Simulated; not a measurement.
Relaxed sheet of CrBrCl (a trial structure of the 1H type), cell area A = 10.898 Å²:

```
CELL_PARAMETERS angstrom
3.54733 0.00000 0.00000
-1.77367 3.07208 0.00000
0.00000 0.00000 32.00000
ATOMIC_POSITIONS crystal
Cr 0.00000 0.00000 0.50203
Cl 0.33333 0.66667 0.54894
Br 0.33333 0.66667 0.44903
```

Level of theory: DFT PBE+D3(BJ), scalar-relativistic, plane waves, PAW. Plane waves to 420 eV, a k mesh through Γ of 15×15×1 on the computed 3-atom cell and Gaussian smearing (0.10 eV); collinear spin from starting moments 3.83 0 0 μB. No periodic images along c.

Under biaxial strain, atoms relaxed, stress positive in compression; ΔE is the free energy at this smearing, of which the stress is the derivative:

| strain (%) | σxx (N/m) | σyy (N/m) | ΔE (meV/cell) | thickness (Å) |
| --- | --- | --- | --- | --- |
| -2 | 1.404 | 1.404 | 18.37 | 3.233 |
| +2 | -1.219 | -1.219 | 17.20 | 3.166 |

(1) Which in-plane elastic constants follow from the stresses?

(2) Do the energies agree?

(3) The unstrained thickness between the outer atoms is 3.197 Å. How does it respond?

The cell holds one magnetic atom, so it can only be ferromagnetic; an antiferromagnetic order may lie lower. Semilocal functionals without U can misjudge the magnetic state of such a slab.

Answers

(1) With εxx = εyy = ε the tension along x is (C11 + C12)ε. The central difference gives C11 + C12 = (1.404 − (-1.219))/0.04 = 65.6 N/m and C22 + C12 = 65.6 N/m. The layer modulus for a change of area, (C11 + C22 + 2C12)/4, is 32.8 N/m.

(2) The second difference [ΔE(−ε) + ΔE(+ε)]/(A·ε²) = (18.37 + 17.20) meV/(10.898 Å² × 0.0004) × 16.02 N/m per eV/Å² = 130.7 N/m should equal C11 + C22 + 2C12 = 131.2 N/m; they differ by 0.3 %, so the two routes agree. The stress in compression and in tension differ in size because of the third-order constants.

(3) d ln t/dε = (3.166 − 3.233)/(3.197 × 0.04) = -0.52: the sheet thins as it is stretched, as its bonds turn towards the plane.

Wall time of the runs with 3 atoms in the input, where recorded: PBE+D3(BJ) cell relaxation, 19 s; PBE+D3(BJ) relaxation (5 runs), 33 to 41 s each. They ran on 2 threads (processor not recorded). Launch command: `dft run input.yaml --threads 2 --pin off --max-ram 6144MiB --backend cpu --events-out ev --progress --plain --runs-dir out`. This isn't a like-for-like benchmark. The program was a development build.
